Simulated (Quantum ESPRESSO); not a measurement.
# ZnO (P1) in Quantum ESPRESSO: single point with PBE

Aim: the single point of ZnO with PBE.

Program: Quantum ESPRESSO 7.5. These are calculated values, not measurements. Logs are shortened: lines on timing, memory, paths and dates and some standing lists are left out, and cuts for length are marked.

## 1. The cell of the first run

The typed cell holds 2 atoms: a = 3.807 Å, b = 3.807 Å, c = 2.838 Å, α = 90.00°, β = 90.00°, γ = 135.77°.

The cell was built by a generator and needn't be a form met in nature.

## 2. Single point, PBE (atoms moved at random, drawn with an rms of 0.05 Å)

pw.in reads:

```
&CONTROL
  calculation = 'scf'
  prefix = 'pwscf'
  outdir = './tmp'
  pseudo_dir = './pseudo'
  tprnfor = .true.
  tstress = .true.
  disk_io = 'nowf'
/
&SYSTEM
  ibrav = 0
  nat = 2
  ntyp = 2
  ecutwfc = 55
  ecutrho = 440
  nbnd = 20
  occupations = 'smearing'
  smearing = 'fd'
  degauss = 0.00367493
/
&ELECTRONS
  conv_thr = 4d-10
  electron_maxstep = 120
  mixing_beta = 0.5
/
ATOMIC_SPECIES
Zn    65.3800 Zn_pbe_v1.uspp.F.UPF
O     15.9990 O.pbe-n-kjpaw_psl.0.1.UPF
CELL_PARAMETERS angstrom
   1.4332300000   -3.5270800000    0.0000000000
   1.4332300000    3.5270800000    0.0000000000
   0.0000000000    0.0000000000    2.8384900000
ATOMIC_POSITIONS crystal
Zn     0.0098220000    0.0189130000   -0.0059280000
O      0.4965610000    0.4990530000    0.5074710000
K_POINTS automatic
10 10 9 0 0 0
```

Potentials or basis: SSSP 1.3 efficiency PBE.

On the command line:

```
$ OMP_NUM_THREADS=1 pw.x -in pw.in > pw.out
```

pw.out:

```text
This program is part of the open-source Quantum ESPRESSO suite
     for quantum simulation of materials; please cite
         "P. Giannozzi et al., J. Phys.:Condens. Matter 21 395502 (2009);
         "P. Giannozzi et al., J. Phys.:Condens. Matter 29 465901 (2017);
         "P. Giannozzi et al., J. Chem. Phys. 152 154105 (2020);
     in publications or presentations arising from this work. More details at

     file O.pbe-n-kjpaw_psl.0.1.UPF: wavefunction(s)  2P renormalized

     G-vector sticks info
     --------------------
     sticks:   dense  smooth     PW     G-vecs:    dense   smooth      PW
     Sum        1263     623    213                30089    10663    2167

     Using Slab Decomposition

     bravais-lattice index     =            0
     lattice parameter (alat)  =       7.1945  a.u.
     unit-cell volume          =     193.6623 (a.u.)^3
     number of atoms/cell      =            2
     number of atomic types    =            2
     number of electrons       =        26.00
     number of Kohn-Sham states=           20
     kinetic-energy cutoff     =      55.0000  Ry
     charge density cutoff     =     440.0000  Ry
     scf convergence threshold =      4.0E-10
     mixing beta               =       0.5000
     number of iterations used =            8  plain     mixing
     Exchange-correlation= SLA  PW   PBX  PBC
                           (   1   4   3   4   0   0   0)

     celldm(1)=   7.194483  celldm(2)=   0.000000  celldm(3)=   0.000000
     celldm(4)=   0.000000  celldm(5)=   0.000000  celldm(6)=   0.000000

     crystal axes: (cart. coord. in units of alat)
               a(1) = (   0.376457  -0.926434   0.000000 )
               a(2) = (   0.376457   0.926434   0.000000 )
               a(3) = (   0.000000   0.000000   0.745567 )

     reciprocal axes: (cart. coord. in units 2 pi/alat)
               b(1) = (  1.328174 -0.539704  0.000000 )
               b(2) = (  1.328174  0.539704 -0.000000 )
               b(3) = ( -0.000000  0.000000  1.341261 )

     PseudoPot. # 1 for Zn read from file:
     Zn_pbe_v1.uspp.F.UPF
     Pseudo is Ultrasoft, Zval = 20.0
     Generated by new atomic code, or converted to UPF format
     Using radial grid of  943 points,  6 beta functions with:
                l(1) =   0
                l(2) =   0
                l(3) =   1
                l(4) =   1
                l(5) =   2
                l(6) =   2
     Q(r) pseudized with  8 coefficients,  rinner =    1.100   1.100   1.100
                                                       1.100   1.100

     PseudoPot. # 2 for O  read from file:
     O.pbe-n-kjpaw_psl.0.1.UPF
     Pseudo is Projector augmented-wave + core cor, Zval =  6.0
     Generated using "atomic" code by A. Dal Corso  v.5.0.99 svn rev. 10869
     Shape of augmentation charge: BESSEL
     Using radial grid of 1095 points,  4 beta functions with:
                l(1) =   0
                l(2) =   0
                l(3) =   1
                l(4) =   1
     Q(r) pseudized with 0 coefficients

     atomic species   valence    mass     pseudopotential
     Zn               20.00    65.38000     Zn( 1.00)
     O                 6.00    15.99900     O ( 1.00)

     No symmetry found

   Cartesian axes

     site n.     atom                  positions (alat units)
         1        Zn     tau(   1) = (   0.0108175   0.0084222  -0.0044197  )
         2        O      tau(   2) = (   0.3748057   0.0023087   0.3783536  )

     number of k points=   452  Fermi-Dirac smearing, width (Ry)=  0.0037

     Number of k-points >= 100: set verbosity='high' to print them.

     Dense  grid:    30089 G-vectors     FFT dimensions: (  50,  50,  36)

     Smooth grid:    10663 G-vectors     FFT dimensions: (  36,  36,  25)

     Initial potential from superposition of free atoms

     starting charge      25.9999, renormalised to      26.0000
     Starting wfcs are   17 randomized atomic wfcs +    3 random wfcs

     Self-consistent Calculation

     iteration #  1     ecut=    55.00 Ry     beta= 0.50
     Davidson diagonalization with overlap
     ethr =  1.00E-02,  avg # of iterations =  5.0

     total energy              =    -503.03676848 Ry
     estimated scf accuracy    <       0.51504217 Ry

     iteration #  2     ecut=    55.00 Ry     beta= 0.50
     Davidson diagonalization with overlap
     ethr =  1.98E-03,  avg # of iterations =  2.0

     total energy              =    -503.18073987 Ry
     estimated scf accuracy    <       0.26386738 Ry

     iteration #  3     ecut=    55.00 Ry     beta= 0.50
     Davidson diagonalization with overlap
     ethr =  1.01E-03,  avg # of iterations =  2.0

     total energy              =    -503.23038199 Ry
     estimated scf accuracy    <       0.00566667 Ry

     iteration #  4     ecut=    55.00 Ry     beta= 0.50
     Davidson diagonalization with overlap
     ethr =  2.18E-05,  avg # of iterations =  2.9

     total energy              =    -503.23097938 Ry
     estimated scf accuracy    <       0.00080869 Ry

     iteration #  5     ecut=    55.00 Ry     beta= 0.50
     Davidson diagonalization with overlap
     ethr =  3.11E-06,  avg # of iterations =  2.6

     total energy              =    -503.23109133 Ry
     estimated scf accuracy    <       0.00005618 Ry

     iteration #  6     ecut=    55.00 Ry     beta= 0.50
     Davidson diagonalization with overlap
     ethr =  2.16E-07,  avg # of iterations =  1.1

     total energy              =    -503.23109973 Ry
     estimated scf accuracy    <       0.00000279 Ry

     iteration #  7     ecut=    55.00 Ry     beta= 0.50
     Davidson diagonalization with overlap
     ethr =  1.07E-08,  avg # of iterations =  2.0

     total energy              =    -503.23110006 Ry
     estimated scf accuracy    <       0.00000009 Ry

     iteration #  8     ecut=    55.00 Ry     beta= 0.50
     Davidson diagonalization with overlap
     ethr =  3.43E-10,  avg # of iterations =  2.0

     total energy              =    -503.23110007 Ry
     estimated scf accuracy    <       0.00000002 Ry

     iteration #  9     ecut=    55.00 Ry     beta= 0.50
     Davidson diagonalization with overlap
     ethr =  8.79E-11,  avg # of iterations =  2.0

     total energy              =    -503.23110008 Ry
     estimated scf accuracy    <          4.4E-10 Ry

     iteration # 10     ecut=    55.00 Ry     beta= 0.50
     Davidson diagonalization with overlap
     ethr =  1.70E-12,  avg # of iterations =  2.0

     End of self-consistent calculation

     Number of k-points >= 100: set verbosity='high' to print the bands.

     the Fermi energy is     7.3449 ev

!    total energy              =    -503.23110008 Ry
     estimated scf accuracy    <          1.2E-10 Ry
     smearing contrib. (-TS)   =      -0.00006119 Ry
     internal energy E=F+TS    =    -503.23103889 Ry

     The total energy is F=E-TS. E is the sum of the following terms:
     one-electron contribution =    -455.12735962 Ry
     hartree contribution      =     236.06894605 Ry
     xc contribution           =     -49.69633099 Ry
     ewald contribution        =    -224.95743417 Ry
     one-center paw contrib.   =      -9.51886016 Ry

     convergence has been achieved in  10 iterations

     Forces acting on atoms (cartesian axes, Ry/au):

     atom    1 type  1   force =    -0.01484500   -0.00129727    0.01150138
     atom    2 type  2   force =     0.01484500    0.00129727   -0.01150138

     Total force =     0.026621     Total SCF correction =     0.000023

     Computing stress (Cartesian axis) and pressure

          total   stress  (Ry/bohr**3)                   (kbar)     P=        5.49
   0.00005972  -0.00000315  -0.00004396            8.79       -0.46       -6.47
  -0.00000315  -0.00001331   0.00000282           -0.46       -1.96        0.41
  -0.00004396   0.00000282   0.00006553           -6.47        0.41        9.64

=------------------------------------------------------------------------------=
   JOB DONE.
=------------------------------------------------------------------------------=
```

Wall time 3.2 min (1 thread of Arm Neoverse V1, shared host); peak memory 0.32 GiB.

Results:

```yaml
Free_energy: -6846.8079 eV
Pressure: 0.5 GPa
Largest_force: 0.484 eV/Å
Band_gap_on_the_k_mesh: none (metal or under the smearing width)
```

Forces on the atoms (eV/Å):
```
Zn  -0.382 -0.033  0.296
O    0.382  0.033 -0.296
```

Levels at points of the mesh, in eV from the Fermi level:
| k point | band 9 | band 10 | band 11 | band 12 | band 13 | band 14 | band 15 | band 16 | band 17 | band 18 |
| --- | --- | --- | --- | --- | --- | --- | --- | --- | --- | --- |
| (0.00, 0.00, 0.00) | -5.73 | -5.62 | -2.84 | -2.62 | -2.57 | -0.23 | 9.54 | 10.00 | 14.02 | 16.78 |
| (0.00, -0.50, 0.00) | -5.72 | -5.71 | -4.47 | -1.70 | -0.10 | 3.87 | 6.41 | 8.48 | 12.83 | 14.90 |
| (-0.50, -0.50, 0.00) | -5.74 | -5.63 | -4.57 | -2.68 | -2.51 | 2.40 | 4.31 | 13.96 | 16.44 | 18.15 |
| (0.50, 0.00, 0.00) | -5.72 | -5.71 | -4.47 | -1.70 | -0.10 | 3.87 | 6.41 | 8.47 | 12.83 | 14.90 |
